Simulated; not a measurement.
## Pressure against volume in TiGa₆

The cell was found from a structure generator's guess, not taken from experiment.

These are results of DFT PBE, scalar-relativistic, plane waves, PAW, not measurements. The final run on the 7-atom cell used 420 eV, a Γ-centred 6×6×8 mesh, 0.10 eV smearing and no spin polarisation.

```cif
data_structure
_symmetry_space_group_name_H-M 'P 1'
_symmetry_Int_Tables_number 1
_cell_length_a 5.6015
_cell_length_b 5.6015
_cell_length_c 3.9404
_cell_angle_alpha 90.000
_cell_angle_beta 90.000
_cell_angle_gamma 90.000
_cell_volume 123.64
loop_
_atom_site_label
_atom_site_type_symbol
_atom_site_fract_x
_atom_site_fract_y
_atom_site_fract_z
_atom_site_occupancy
Ti1 Ti 0.00000 0.00000 0.50000 1
Ga1 Ga 0.74242 0.74242 0.00000 1
Ga2 Ga 0.25758 0.25758 0.00000 1
Ga3 Ga 0.25758 0.74242 0.00000 1
Ga4 Ga 0.74242 0.25758 0.00000 1
Ga5 Ga 0.00000 0.50000 0.50000 1
Ga6 Ga 0.50000 0.00000 0.50000 1
```

The cell was set to several volumes, with shape and atoms relaxed at each where symmetry leaves them free. Pressure is positive in compression, and energies count from the lowest row. No row has a gap on its mesh.

```tsv
row	V (Å³/atom)	P (GPa)	ΔE (meV/atom)
1	15.543	12.61	72.7
2	16.073	?	?
3	16.603	5.11	15.8
4	17.133	2.33	3.8
5	17.663	-0.03	0.0
6	18.193	-2.01	3.5
7	18.722	-3.67	13.0
8	19.429	-5.45	33.3
```

**Question.** Find B = −V·ΔP/ΔV from rows 4 and 6 and from rows 1 and 3, and from the two its slope B′ and its value B0 at zero pressure.

**Answer.** Rows 4 and 6 give −(17.133 + 18.193)/2 × (-2.01 − (2.33))/(18.193 − 17.133) = 72.3 GPa at a mean pressure of 0.16 GPa. Rows 1 and 3 give −(15.543 + 16.603)/2 × (5.11 − (12.61))/(16.603 − 15.543) = 113.7 GPa at a mean pressure of 8.86 GPa. So B′ = (113.7 − 72.3)/(8.86 − (0.16)) = 4.76 and B0 = 72.3 − 4.76 × (0.16) = 71.5 GPa. A third-order Birch–Murnaghan fit to all the energies gives B0 = 71.9 GPa and B′ = 4.9.

**Question.** Estimate the pressure and energy of row 2.

**Answer.** From row 5, V0 = 17.663 × (1 + (-0.03)/71.5) = 17.656 Å³/atom. Murnaghan's form P = (B0/B′)·[(V0/V)^B′ − 1] gives (71.5/4.76) × [(17.656/16.073)^4.76 − 1] = 8.47 GPa; the computed pressure is 8.52 GPa, so the estimate is off by -0.05 GPa. The work of compression from row 3, with the mean of the two pressures, gives ΔE = 15.8 + (8.47 + 5.11)/2 × (16.603 − 16.073)/160.2 × 1000 = 38.3 meV/atom (1 eV/Å³ = 160.2 GPa); the computed value is 38.1 meV/atom.

All volumes keep the k mesh of the relaxed cell. A later test with randomly moved atoms came back to the same energy, though modes that don't fit the test's cell weren't probed.

Wall time of the runs with 7 atoms in the input, where recorded: PBE fixed-volume relaxation (7 runs), 56 s to 1.8 min each; PBE cell relaxation (2 runs), 67 to 91 s each. They ran on one thread of Intel Xeon at 2.7 GHz. Launch command: `dft run input.yaml --threads 1 --pin off --max-ram 2560MiB --backend cpu --events-out ev --progress --plain --runs-dir out`. This isn't a like-for-like benchmark. The hosts were shared, and the program was a development build.
